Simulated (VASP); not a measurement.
# Settings for BAs: band structure

BAs, F-43m (no. 216), 2 atoms in the cell. R2SCAN; PAW potentials As, B (PBE set). VASP 6.6.1.

Wanted: band energies at the path's corners within 0.02 eV; smallest gap over path and mesh within 0.01 eV.

What the run is for: bands; Route: KPOINTS_OPT.

Caution: the series after EDIFF ran at its loose choice, so their scatter is partly unfinished convergence.

Band energies at the path's corners: the two highest filled and two next bands alone, counted from the valence top.

POSCAR:
```
BAs
1.0
    0.0000000000      2.3885000000      2.3885000000
    2.3885000000      0.0000000000      2.3885000000
    2.3885000000      2.3885000000      0.0000000000
As B
1 1
Direct
    0.7500000000      0.7500000000      0.7500000000
    0.0000000000      0.0000000000      0.0000000000
```

The series start from Plane-wave cutoff (eV): 370; k-point mesh: 6 × 6 × 6; Electronic threshold (eV): 1e-6; Precision mode (PREC): Accurate; Bands in all (NBANDS): 16; Aspherical gradient terms in the spheres (LASPH): yes. Each series keeps the choices made before it, and each single choice may use up half of a tolerance.

## Plane-wave cutoff (eV)

| Plane-wave cutoff (eV) | Band energies at the path's corners, largest deviation (eV) | Smallest gap over path and mesh (eV) | Time (s) |
|---|---|---|---|
| 260 | 0.019 | 1.361 | 21 |
| 320 | 0.003 | 1.370 | 26 |
| 370 | 0.000 | 1.371 | 26 |
| 420 | 0.001 | 1.371 | 36 |
| 510 (reference) | 0.000 | 1.371 | 83 |

Chosen: 320, the loosest value from which every tighter one stays within half of the tolerance.

## k-point mesh

| k-point mesh | Band energies at the path's corners, largest deviation (eV) | Smallest gap over path and mesh (eV) | Time (s) |
|---|---|---|---|
| 3 × 3 × 3 | 0.050 | 1.328 | 30 |
| 4 × 4 × 4 | 0.018 | 1.356 | 34 |
| 5 × 5 × 5 | 0.007 | 1.362 | 29 |
| 6 × 6 × 6 | 0.003 | 1.370 | 26 |
| 8 × 8 × 8 | 0.000 | 1.372 | 37 |
| 10 × 10 × 10 (reference) | 0.000 | 1.368 | 48 |

Chosen: 6 × 6 × 6.

## Electronic threshold (eV)

| Electronic threshold (eV) | Band energies at the path's corners, largest deviation (eV) | Smallest gap over path and mesh (eV) | Time (s) |
|---|---|---|---|
| 0.001 | 0.001 | 1.369 | 20 |
| 0.0001 | 0.001 | 1.370 | 20 |
| 1e-5 | 0.000 | 1.370 | 23 |
| 1e-6 | 0.000 | 1.370 | 26 |
| 1e-7 (reference) | 0.000 | 1.370 | 27 |

Chosen: 0.001.

## Precision mode (PREC)

| Precision mode (PREC) | Band energies at the path's corners, largest deviation (eV) | Smallest gap over path and mesh (eV) | Time (s) |
|---|---|---|---|
| SingleN | 0.004 | 1.372 | 8.3 |
| Normal | 0.000 | 1.369 | 8.5 |
| Accurate (reference) | 0.000 | 1.369 | 20 |

Chosen: SingleN.

## Bands in all (NBANDS)

| Bands in all (NBANDS) | Band energies at the path's corners, largest deviation (eV) | Smallest gap over path and mesh (eV) | Time (s) |
|---|---|---|---|
| 6 | 0.006 | 1.371 | 5.0 |
| 7 | 0.003 | 1.371 | 5.5 |
| 8 | 0.054 | 1.410 | 4.9 |
| 10 | 0.004 | 1.370 | 6.4 |
| 16 | 0.001 | 1.372 | 8.3 |
| 26 (reference) | 0.000 | 1.373 | 12 |

Chosen: 10.

All of these runs have EDIFF = 0.001, as chosen above, so part of the differences may be unfinished self-consistency or another electronic state.

## Aspherical gradient terms in the spheres (LASPH)

| Aspherical gradient terms in the spheres (LASPH) | Band energies at the path's corners, largest deviation (eV) | Smallest gap over path and mesh (eV) | Time (s) |
|---|---|---|---|
| no | 0.020 | 1.386 | 3.9 |
| yes (reference) | 0.000 | 1.370 | 6.4 |

Chosen: yes; the one before it in the list is off by more than half of the tolerance.

## All choices together

| Input | Band energies at the path's corners, largest deviation (eV) | Smallest gap over path and mesh (eV) |
|---|---|---|
| the program's defaults (naive) | 0.014 | 1.378 |
| chosen settings | 0.005 | 1.370 |
| reference settings throughout | 0.000 | 1.370 |

The tolerance is met.

## The input

INCAR:
```
METAGGA = R2SCAN
ISMEAR = 0
SIGMA = 0.03
LWAVE = F
LCHARG = F
NBANDS = 10
PREC = SingleN
LASPH = T
LREAL = F
ALGO = Normal
EDIFF = 0.001
NELM = 120
GGA_COMPAT = F
ENCUT = 320
EFERMI = MIDGAP
LMIXTAU = T
```

KPOINTS:
```
Automatic mesh
0
Gamma
  6 6 6
  0 0 0
```

KPOINTS_OPT:
```
path GXWKGLUWLK,UX
12
line-mode
reciprocal
 0.0000000000  0.0000000000  0.0000000000  G
 0.5000000000  0.0000000000  0.5000000000  X

 0.5000000000  0.0000000000  0.5000000000  X
 0.5000000000  0.2500000000  0.7500000000  W

 0.5000000000  0.2500000000  0.7500000000  W
 0.3750000000  0.3750000000  0.7500000000  K

 0.3750000000  0.3750000000  0.7500000000  K
 0.0000000000  0.0000000000  0.0000000000  G

 0.0000000000  0.0000000000  0.0000000000  G
 0.5000000000  0.5000000000  0.5000000000  L

 0.5000000000  0.5000000000  0.5000000000  L
 0.6250000000  0.2500000000  0.6250000000  U

 0.6250000000  0.2500000000  0.6250000000  U
 0.5000000000  0.2500000000  0.7500000000  W

 0.5000000000  0.2500000000  0.7500000000  W
 0.5000000000  0.5000000000  0.5000000000  L

 0.5000000000  0.5000000000  0.5000000000  L
 0.3750000000  0.3750000000  0.7500000000  K

 0.6250000000  0.2500000000  0.6250000000  U
 0.5000000000  0.0000000000  0.5000000000  X
```

Commands:
```
cat potpaw_PBE.64/As/POTCAR potpaw_PBE.64/B/POTCAR > POTCAR
mpirun -np 1 vasp_std > vasp.out
```

The naive input happens to agree within the tolerance here, in 5.6 s.

Limits: r2SCAN gaps are mostly well below measured ones; 12 points a segment give these numbers, but are too few to draw the bands.

The chosen input took VASP 6.6.1 6.4 s on 1 core (Intel Xeon 6975P-C (Granite Rapids)), a shared host.

## An input that fails: too few bands

VASP's message: The number of bands is not sufficient to hold all electrons. I am sorry, but this calculation does not make sense. If you want to calculate only selected states, you need to set either EFERMI or EREF. EREF specifies around which energy states are supposed to be calculated. I found NBANDS = 3, NELECT = ….

Changes against the starting input:
```
- NBANDS = 16
- NELM = 120
+ NBANDS = 3
+ NELM = 65
```
